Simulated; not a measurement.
The cell of WSeS is invented: random cell by space group and Wyckoff sites (P3m1, No. 156). The dimensions are guesses.

```xyz
3
Lattice="4.6666 0.0000 0.0000 -2.3333 4.0414 0.0000 0.0000 0.0000 4.1665" Properties=species:S:1:pos:R:3 pbc="T T T"
W     0.0000    0.0000    2.1736
Se    2.3333    1.3471    1.4871
S     2.3333    1.3471    3.3707
```

These are results of DFT PBE, scalar-relativistic, plane waves, PAW, not measurements. Cutoff 420 eV, Gaussian smearing, Γ-centred meshes. Cell and atoms relax first on a coarse mesh, the cell is then made exact in the group found at 0.06 to 0.08 Å, and last on a converged mesh; the steps can't lower the symmetry of their start. No spin polarisation.

A guess keeps its type if space group and coordination stay and the shape of the cell changes little (axis ratios within about 15 %, angles within 6°); the volume may change.

**Question.** Will the relaxed cell still be of the starting type?

**Answer.** It doesn't keep its type. The symmetry stays P3m1 (No. 156). The volume per atom shrinks by 8.4 %, from 26.2 to 24.0 Å³. The shortest distance goes from 1.88 Å (Se–S) to 2.43 Å (W–S). The ratio c/a of the conventional cell changes by a factor of 2.70. Counting neighbours within 15 % of an atom's shortest distance, the start has S 1, Se 1, W 6 and the end S 3, Se 3, W 6. In detail, at the end W has 3 S at 2.43 Å and 3 Se at 2.54 Å; Se is surrounded by 3 W at 2.54 Å; around S lie 3 W at 2.43 Å.

```
CELL_PARAMETERS angstrom
3.25278 0.00000 0.00000
-1.62639 2.81699 0.00000
0.00000 0.00000 7.85097
ATOMIC_POSITIONS crystal
W 0.00000 0.00000 0.57006
Se 0.66667 0.33333 0.35180
S 0.66667 0.33333 0.76575
```

Formation energies are uncorrected and refer to the elements' standard structures at the same level.

**Question.** At what energy does it end?

**Answer.** −0.688 eV/atom. A negative formation energy is needed for stability but isn't enough: competing phases decide.

The last run used a 12×12×4 mesh (in the run's order of axes) for its 3-atom cell and Gaussian smearing of 0.02 eV. Weakly bound directions are ill-defined at this level, which has no dispersion term. Spin–orbit coupling, which can matter for W, is left out. The reference forms of S and Se are held partly by dispersion forces, which this level lacks. A later test with randomly moved atoms came back to the same energy, though modes that don't fit the test's cell weren't probed.

Time and hardware: 3 of the runs behind this (inputs of 3 atoms; 1 unconverged or failed) lasted 46 s to 2 min of wall time each, on one thread of Arm Neoverse V2. Launch command: `dft run input.yaml --threads 1 --pin off --max-ram 2560MiB --backend cpu --events-out ev --progress --plain --runs-dir out`. The hosts were shared, and the program was a development build.
